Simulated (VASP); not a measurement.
# VASP 6.6.1 run: GeSe

INCAR

```
ISIF = 2
PREC = Medium
EDIFF = 1E-7
ISMEAR = -1
LCHARG = .FALSE.
LREAL = .FALSE.
NSW = 0
SIGMA = 0.02
LWAVE = .FALSE.
NBANDS = 12
ENCUT = 520
LASPH = .TRUE.
NELM = 53
GGA = PE
IBRION = -1
```

KPOINTS

```
KPOINTS created by Atomic Simulation Environment
0
Gamma
8 8 8
0 0 0
```

POSCAR

```
Ge Se
 1.0000000000000000
     0.0000000000000000    2.8671083763000000    2.8671083763000000
     2.8671083763000000    0.0000000000000000    2.8671083763000000
     2.8671083763000000    2.8671083763000000    0.0000000000000000
 Ge  Se
   1   1
Cartesian
  0.0000000000000000  0.0000000000000000  0.0000000000000000
  2.8671083763000000  2.8671083763000000  2.8671083763000000
```

The recommended PBE PAW datasets give the neutral cell 20 valence electrons.

Command

```
mpirun -np 1 vasp_std
```

OSZICAR

```
N       E                     dE             d eps       ncg     rms          rms(c)
DAV:   1     0.122316152338E+03    0.12232E+03   -0.10608E+04   720   0.334E+03
DAV:   2     0.646293605433E+01   -0.11585E+03   -0.11406E+03   724   0.549E+02
DAV:   3    -0.806632048194E+01   -0.14529E+02   -0.14318E+02   832   0.129E+02
DAV:   4    -0.854400495842E+01   -0.47768E+00   -0.47733E+00   796   0.248E+01
DAV:   5    -0.855703393905E+01   -0.13029E-01   -0.13026E-01   900   0.394E+00    0.279E+00
DAV:   6    -0.843438064761E+01    0.12265E+00   -0.45806E-01   912   0.507E+00    0.168E+00
DAV:   7    -0.843608866366E+01   -0.17080E-02   -0.59386E-02   848   0.147E+00    0.828E-01
DAV:   8    -0.843820652832E+01   -0.21179E-02   -0.72281E-03   876   0.131E+00    0.800E-02
DAV:   9    -0.843813650950E+01    0.70019E-04   -0.10796E-03   976   0.466E-01    0.453E-02
DAV:  10    -0.843818370615E+01   -0.47197E-04   -0.11477E-04   784   0.135E-01    0.131E-02
DAV:  11    -0.843818336962E+01    0.33653E-06   -0.31187E-05  1068   0.900E-02    0.252E-03
DAV:  12    -0.843818358165E+01   -0.21203E-06   -0.23911E-06   796   0.265E-02    0.134E-03
DAV:  13    -0.843818341108E+01    0.17057E-06   -0.12244E-07   584   0.608E-03    0.105E-03
DAV:  14    -0.843818336582E+01    0.45261E-07   -0.35341E-08   492   0.243E-03
   1 F= -.84381834E+01 E0= -.84380323E+01  d E =-.302179E-03
```

From OUTCAR

```
k-points           NKPTS =     29   k-points in BZ     NKDIM =     29   number of bands    NBANDS=     12

   NELECT =      20.0000    total number of electrons

   dimension x,y,z NGX =    24 NGY =   24 NGZ =   24
   dimension x,y,z NGXF=    30 NGYF=   30 NGZF=   30

  energy-cutoff  :      520.00
  volume of cell :       47.14
      direct lattice vectors                 reciprocal lattice vectors
     0.000000000  2.867108376  2.867108376    -0.174391734  0.174391734  0.174391734
     2.867108376  0.000000000  2.867108376     0.174391734 -0.174391734  0.174391734
     2.867108376  2.867108376  0.000000000     0.174391734  0.174391734 -0.174391734

 k-points in reciprocal lattice and weights: KPOINTS created by Atomic Simulation Env
   0.00000000  0.00000000  0.00000000       0.002
   0.12500000  0.00000000  0.00000000       0.016
   0.25000000  0.00000000  0.00000000       0.016
   0.37500000  0.00000000  0.00000000       0.016
   0.50000000  0.00000000  0.00000000       0.008
   0.12500000  0.12500000  0.00000000       0.012
   0.25000000  0.12500000  0.00000000       0.047
   0.37500000  0.12500000  0.00000000       0.047
   ...

 E-fermi :   4.6047

 k-point     1 :       0.0000    0.0000    0.0000
  band No.  band energies     occupation
      1     -20.5802      2.00000
      2     -20.5802      2.00000
      3     -20.5790      2.00000
      4     -20.5788      2.00000
      5     -20.5788      2.00000
      6      -9.8434      2.00000
      7      -1.1650      2.00000
      8       2.4369      2.00000
      9       2.4369      2.00000
     10       2.4370      2.00000
     11       8.4618      0.00000
     12       8.4622      0.00000

 k-point     2 :       0.1250    0.0000    0.0000
  band No.  band energies     occupation
      1     -20.5805      2.00000
      2     -20.5804      2.00000
      3     -20.5788      2.00000
      4     -20.5785      2.00000
      5     -20.5783      2.00000
      6      -9.7035      2.00000
      7      -1.7588      2.00000
      8       2.4491      2.00000
      9       2.4492      2.00000
     10       2.8056      2.00000
     11       7.7500      0.00000
     12       7.7536      0.00000

 k-point     3 :       0.2500    0.0000    0.0000
  band No.  band energies     occupation
      1     -20.5813      2.00000
      2     -20.5812      2.00000
      3     -20.5785      2.00000
      4     -20.5772      2.00000
      5     -20.5770      2.00000
      6      -9.3149      2.00000
      7      -2.9642      2.00000
      8       2.5056      2.00000
      9       2.5056      2.00000
     10       3.4265      2.00000
     11       6.5186      0.00000
     12       6.5721      0.00000

 k-point     4 :       0.3750    0.0000    0.0000
  band No.  band energies     occupation
      1     -20.5821      2.00000
      2     -20.5820      2.00000
      3     -20.5782      2.00000
      4     -20.5759      2.00000
      5     -20.5756      2.00000
      6      -8.8102      2.00000
      7      -4.0981      2.00000
      8       2.6149      2.00000
      9       2.6150      2.00000
     10       3.9859      2.00000
     11       5.4321      0.00000
     12       5.6515      0.00000

 ...

  Total       -0.5715343     -0.5715343     -0.5715343      0.0000000     -0.0000000      0.0000000
  in kB      -19.4263220    -19.4263220    -19.4263220      0.0000000     -0.0000000      0.0000000
  external PRESSURE =     -19.4263220 kB  Pullay stress =       0.0000000 kB

 POSITION                                       TOTAL-FORCE (eV/Angst)
 -----------------------------------------------------------------------------------
      0.00000      0.00000      0.00000        -0.000000     -0.000000     -0.000000
      2.86711      2.86711      2.86711         0.000000      0.000000      0.000000
 -----------------------------------------------------------------------------------
    total drift:                               -0.000000      0.000000      0.000000

  FREE ENERGIE OF THE ION-ELECTRON SYSTEM (eV)
  ---------------------------------------------------
  free  energy   TOTEN  =        -8.4381833658 eV

  energy  without entropy=       -8.4378811864  energy(sigma->0) =       -8.43803228
```

It converged. Results: gap between bands v and c on the k mesh 0.06 eV; least direct gap on the k mesh 0.06 eV; pressure -1.9 GPa. Band v is the last that the valence electrons fill when counted band by band, and c is the next.

On sound settings PBE gives a gap of 0.06 eV on its mesh and a pressure of -1.9 GPa for the intended cell.

The run took about 4.4 s on one core of a shared host (Intel Xeon 6975P-C) and held 0.13 GiB at most.
